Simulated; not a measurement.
Theory: DFT PBE, scalar-relativistic, plane waves, PAW. Settings: cutoff 420 eV, Γ-centred meshes spaced at most about 0.3 Å⁻¹, and about 0.25 Å⁻¹ or finer for metals (2π included), Gaussian smearing. No spin polarisation.

Temperature and zero-point effects are left out.

Two relaxed structures of Sn3Te:

A.

```
Sn Te
1.0
    -3.12843    3.12843    3.12843
     3.12843   -3.12843    3.12843
     3.12843    3.12843   -3.12843
Sn Te
3 1
Direct
  0.00000 0.50000 0.50000
  0.50000 0.00000 0.50000
  0.50000 0.50000 0.00000
  0.00000 0.00000 0.00000
```

B.

```
Sn Te
1.0
     4.87802    0.00000    0.00000
     0.00000    4.87802    0.00000
     0.00000    0.00000    4.87802
Sn Te
3 1
Direct
  0.00000 0.50000 0.50000
  0.50000 0.00000 0.50000
  0.50000 0.50000 0.00000
  0.00000 0.00000 0.00000
```

Task: Which form is favoured at zero pressure, and by what margin per atom?

Result: A is lower, by 160 meV/atom. A has space group Im-3m (No. 229), 30.6 Å³/atom and no gap on its mesh; B has the Cu3Au (L1_2) type, space group Pm-3m (No. 221), 29.0 Å³/atom and no gap. Counting Sn atoms around Te (those within 1.25 times the shortest such distance or 1.15 times the sum of covalent radii, 1.27 where that leaves under three; the shortest distance is added where it exceeds 1.18 times the sum of covalent radii), A has Te 6 and B has Te 12 from 3.4 Å. The lower one is the more open, so pressure narrows the difference. In A, Sn is surrounded by 2 Te at 3.13 Å and 4 Sn at 3.13 Å; Te has 6 Sn at 3.13 Å. In B, Sn has 4 Te at 3.45 Å and 8 Sn at 3.45 Å; around Te lie 12 Sn at 3.45 Å. Origin: A, invented; B, reached from a Materials Project cell, among other starts. Checks on A: no imaginary mode at Γ (other wave vectors untested).

These runs have no spin–orbit coupling, which can matter for Te.
